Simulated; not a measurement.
An input:

```yaml
crystal:
  lattice:
    - [0.0, 3.2915437429, 3.2915437429]
    - [3.2915437429, 0.0, 3.2915437429]
    - [3.2915437429, 3.2915437429, 0.0]
  atoms:
    - { symbol: K, position: [0.0, 0.0, 0.0] }
hamiltonian:
  xc: lda
  pseudopotentials:
    kind: paw
    paw:
      K: "pseudopotentials/K.paw"
basis:
  ecutwfc: 420
  fft_grid_basis: typed
kpoints:
  mp_grid: { grid: [8, 8, 8], shift: [0, 0, 0] }
magnetization:
  spin_polarized: false
scf:
  occupations: { method: fermi_dirac, width: 0.1 }
relax:
  max_steps: 60
  f_tol: 0.01
  cell: {}
```

Terminal output

```
Warning: the record states the generating functional pbe (its physics header spells it `PBE`), which answers neither for hamiltonian.xc's functional nor for the lda family's — results may be inconsistent (PPs are generated against a specific XC)
Engine: dft, aarch64-unknown-linux-gnu
Pseudopotentials: kind: paw
Pseudopotential: K, paw, valence charge 9, recommended cutoff 420 eV (normal) 
Functional definition: SPW92
  exchange = slater_x
  correlation = pw_c
Crystal: 1 atoms, lattice volume = 71.323 Å³
Basis set: ecut = 420 eV, 1411 PW (Γ)
Bands: 9, of which v1, the nominal top of the filled ones, is band 5 counted from 1 (4 counted from 0)
Symmetry: 48 space group operations
Space group: Fm-3m (ITA 225), of the structure as read, at distance tolerance 4.1e-5 Å
k-points: 29 of 512
Non-local potential: K, projectors of the file, l = 0: 3, l = 1: 2, l = 2: 2
PAW form: soft (Blöchl's): semilocal exchange-correlation on the pseudo side does not see the compensation charge
PAW frozen core: K, regenerated for the run's functional, and the local potential with it (the file was generated under x = pbe(κ = 0.804, μ = 0.2195149727645171), c = pbe(β = 0.06672455060314922))
PAW one-centre angular grid: K, 110 points (default); XC on 64 Gauss nodes
Initial density: superposition of atomic densities (neutral atoms: chi_scale 0, normalization atom), corrected by the library's trained network
Initial wavefunctions: pseudopotential atomic-orbital guess
Functional: x = slater, c = lda
SCF iter   1: F=—  HF=-1496.253910 eV  |F-HF|=—  |Δ(HF+E_count)|=         —  Δρ=3.22e-3  dr2=2.45e-3  ethr=1.77e-3  ⟨swp⟩=5.0  Hψ=1885  notcnv=0
SCF iter   2: F=—  HF=-1496.253288 eV  |F-HF|=—  |Δ(HF+E_count)|=   6.22e-4  Δρ=1.76e-3  dr2=7.64e-4  ethr=2.73e-5  ⟨swp⟩=1.3  Hψ=522  notcnv=0
SCF iter   3: F=—  HF=-1496.253285 eV  |F-HF|=—  |Δ(HF+E_count)|=   3.56e-6  Δρ=2.01e-4  dr2=4.24e-5  ethr=8.49e-6  ⟨swp⟩=1.0  Hψ=261  notcnv=0
SCF iter   4: F=—  HF=-1496.253296 eV  |F-HF|=—  |Δ(HF+E_count)|=   1.13e-5  Δρ=1.01e-4  dr2=1.22e-5  ethr=4.72e-7  ⟨swp⟩=2.1  Hψ=394  notcnv=0
SCF iter   5: F=—  HF=-1496.253303 eV  |F-HF|=—  |Δ(HF+E_count)|=   7.27e-6  Δρ=4.78e-5  dr2=1.66e-6  ethr=1.35e-7  ⟨swp⟩=2.6  Hψ=405  notcnv=0
SCF iter   6: F=-1496.253303 eV  HF=-1496.253303 eV  |F-HF|=1.25e-10  |Δ(HF+E_count)|=   3.62e-7  Δρ=1.11e-5  dr2=4.39e-8  ethr=1.11e-9  ⟨swp⟩=2.4  Hψ=918  notcnv=0
SCF 1 converged in 6 iterations: F = -1496.253303 eV  dr2 = 4.39e-8
relax step   1: F+E_penalty+E_count = -1496.25330296 eV  Δ(F+E_penalty+E_count) = +0.000e0 eV  max|allowed force component| = 0.000e0 eV/Å  Δτ_max = 0.0000 Å  P = -0.362 GPa  Ω = 71.323 Å³  (6 SCF iters, dr2 threshold 1.00e-7 eV, accepted)
Crystal: 1 atoms, lattice volume = 70.543 Å³
...
SCF iter   3: F=—  HF=-1496.261620 eV  |F-HF|=—  |Δ(HF+E_count)|=   1.68e-7  Δρ=6.56e-6  dr2=4.07e-8  ethr=1.96e-8  ⟨swp⟩=1.0  Hψ=261  notcnv=0
SCF iter   4: F=-1496.261620 eV  HF=-1496.261620 eV  |F-HF|=1.96e-11  |Δ(HF+E_count)|=   1.38e-8  Δρ=1.40e-6  dr2=3.07e-10  ethr=1.13e-10  ⟨swp⟩=4.0  Hψ=744  notcnv=0
SCF 4 converged in 4 iterations: F = -1496.261620 eV  dr2 = 3.07e-10
relax step   4: F+E_penalty+E_count = -1496.26161976 eV  Δ(F+E_penalty+E_count) = -1.620e-4 eV  max|allowed force component| = 0.000e0 eV/Å  Δτ_max = 0.0000 Å  P = -0.008 GPa  Ω = 64.703 Å³  energy of the carried Pulay correction = +7.721e-5 eV  (4 SCF iters, dr2 threshold 1.02e-8 eV, accepted)
Initial wavefunctions: pseudopotential atomic-orbital guess (no wavefunctions were taken with the density)
iter 1 solved again at ethr=1.87e-7 eV; its pass at ethr=3.10e-3 eV (dr2=1.68e-5 eV) is discarded
SCF iter   1: F=—  HF=-1496.261573 eV  |F-HF|=—  |Δ(HF+E_count)|=         —  Δρ=3.89e-5  dr2=1.20e-7  ethr=1.87e-7  ⟨swp⟩=3.3  Hψ=2672  notcnv=0
SCF iter   2: F=—  HF=-1496.261572 eV  |F-HF|=—  |Δ(HF+E_count)|=   4.75e-7  Δρ=1.92e-5  dr2=2.72e-8  ethr=1.34e-9  ⟨swp⟩=2.2  Hψ=323  notcnv=0
SCF iter   3: F=—  HF=-1496.261572 eV  |F-HF|=—  |Δ(HF+E_count)|=  2.36e-11  Δρ=1.17e-6  dr2=5.71e-10  ethr=3.02e-10  ⟨swp⟩=1.6  Hψ=277  notcnv=0
SCF iter   4: F=-1496.261572 eV  HF=-1496.261572 eV  |F-HF|=2.27e-13  |Δ(HF+E_count)|=  2.79e-10  Δρ=2.12e-7  dr2=6.30e-12  ethr=1.00e-12  ⟨swp⟩=3.6  Hψ=1059  notcnv=0
SCF 5 converged in 4 iterations: F = -1496.261572 eV  dr2 = 6.30e-12
relax step   5: F+E_penalty+E_count = -1496.26157227 eV  Δ(F+E_penalty+E_count) = +4.748e-5 eV  max|allowed force component| = 0.000e0 eV/Å  Δτ_max = 0.0000 Å  P = -0.009 GPa  Ω = 64.703 Å³  stress off target by 9.24e-3 GPa  SCF on the basis re-selected at this cell (its energy is not comparable with the rows above)  (4 SCF iters)
basis re-selected at this cell: Δ(F+E_penalty+E_count) = +4.748e-5 eV, ΔP = -0.001 GPa vs the last step (what re-selecting the basis moved, of the pressure what is left beyond the Pulay correction that the steps carried, after the strain that the cell walked since its last selection, with what the two solves' SCF thresholds leave and, on support functions, any second-order correction that the steps lacked; it is no measure of the basis error at this ecutwfc). This SCF's stress stands 9.24e-3 GPa from its target on what of the cell is left free (relax.cell.stress_tol is 5.00e-2 GPa) and its largest allowed force component is 0.00e0 eV/Å (relax.f_tol is 1.00e-2 eV/Å): within both
SCF converged after 4 iterations
Free energy (F): -1496.261572 eV
Harris-Foulkes:  -1496.261572 eV  (|F-HF|=2.27e-13)
Internal energy: -1496.235446 eV  (E = F + TS)
E sigma→0 (E₀):  -1496.248509 eV
Entropy (-TS):   -0.026126 eV (-26.126 meV/atom)
Fermi energy:    2.081733 eV
--- Per-component energies (eV) ---
  E_band       = -138.247682
  E_kinetic    = 251.928417
  E_local      = -727.067635  (includes V_loc(G=0)·N_el)
  E_nonlocal   = 15.787529
  E_hartree    = 256.613915
  E_xc         = -131.444909
  E_vxc        = -161.528126  (∫ρ·V_xc dr)
  E_paw        = -742.740313  (= ΣΔE_a)
  E_vpaw       = -30.595698  (= ΣTr[D̂ρ^β])
  E_aug_tail   = -0.000003  (compensation charges beyond the density's cutoff)
  E_ewald      = -419.569947
  E_core_change = 0.257500  (= ΣΔE_core)
  E_smearing   = -0.026126  (= −TS)
  E_closure    = 0.000000  (closes the sum)
  Σ components = -1496.261572   (vs F -1496.261572, Δ=0.00e0)
--- Forces (eV/Å), atoms counted from 1 ---
  atom   1  K      0.00000000     0.00000000    -0.00000000
  max |Σ_I F_I| component: 2.16e-32 eV/Å
--- Stress (GPa, compression-positive) ---
       -0.009237      -0.000000      -0.000000
        0.000000      -0.009237      -0.000000
        0.000000      -0.000000      -0.009237
  P = ⅓ Tr σ = -0.0092 GPa (-0.092 kbar)
--- Relaxed structure (4 steps of the walk, 4 accepted, 1 SCFs on fresh bases) ---
  F+E_penalty+E_count = -1496.26157227 eV   max|allowed force component| = 0.000e0 eV/Å   (the final SCF, on the basis selected at the relaxed cell)
  cell:  # Å, volume = 64.7033 Å³
    - [1.4832309527007006e-33, 3.18638853076163, 3.18638853076163]
    - [3.18638853076163, 2.219472403860106e-33, 3.18638853076163]
    - [3.18638853076163, 3.18638853076163, 1.0515175956948205e-33]
  atoms:
    - { symbol: K, position: [0.0, 0.0, 0.0] }
```

Time and hardware: the run behind this took 2.6 s (wall time) on 2 threads of Arm Neoverse V1. The host was shared, and the program was a development build.
